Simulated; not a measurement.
# Si3GeO8: computed properties

Computed with DFT PBE, scalar-relativistic, plane waves, PAW.

Cutoff 420 eV; k points 6×6×4 on the computed 12-atom cell (Γ-centred); Gaussian smearing, width 0.02 eV; no spin polarisation.

The structure is relaxed at this level of theory with its symmetry kept, and needn't be the ground state of this composition.

```
Si Ge O
1.0
     3.02495   -3.05057    0.00000
     3.02495    3.05057    0.00000
     0.00000    0.00000    5.49416
Si Ge O
3 1 8
Direct
  0.00000 0.00000 0.74574
  0.00000 0.00000 0.25426
  0.50000 0.50000 0.50000
  0.50000 0.50000 0.00000
  0.69749 0.69749 0.73798
  0.69749 0.69749 0.26202
  0.81543 0.18457 0.00000
  0.80726 0.19274 0.50000
  0.30251 0.30251 0.73798
  0.30251 0.30251 0.26202
  0.18457 0.81543 0.00000
  0.19274 0.80726 0.50000
```

* Space group: Cmmm (No. 65)
* Volume per atom: 8.45 Å³
* Formation energy from the elements' standard states (uncorrected): -2.319 eV/atom
* Kohn–Sham band gap: 3.57 eV
* Orbital (Löwdin) character of the top 1 eV of the valence band: O 2p 98 %
* Orbital (Löwdin) character of the lowest 1 eV of the conduction band: Ge 4s 40 %, O 2p 25 %, O 2s 19 %, Si 3s 9 %

Another cell of Si3GeO8 relaxed alike, in P-4, lies 157 meV/atom lower, so this cell isn't the stable form at this level.

The cell was found from a structure generator's guess, not taken from experiment. Kohn–Sham gaps at this level usually fall short of measured ones. Löwdin shares on free-atom orbitals overweight diffuse shells in the empty bands.

Wall-clock times with 12 atoms in the input, where recorded: PBE single point, 29 s; PBE cell relaxation (2 runs), 15 to 44 s each. They ran on one thread of AMD EPYC 9R45 (Zen 5). Launch command: `dft run input.yaml --threads 1 --pin off --max-ram 2560MiB --backend cpu --events-out ev --progress --plain --runs-dir out`. Each time covers all that its run computed. The hosts were shared, and the program was a development build.
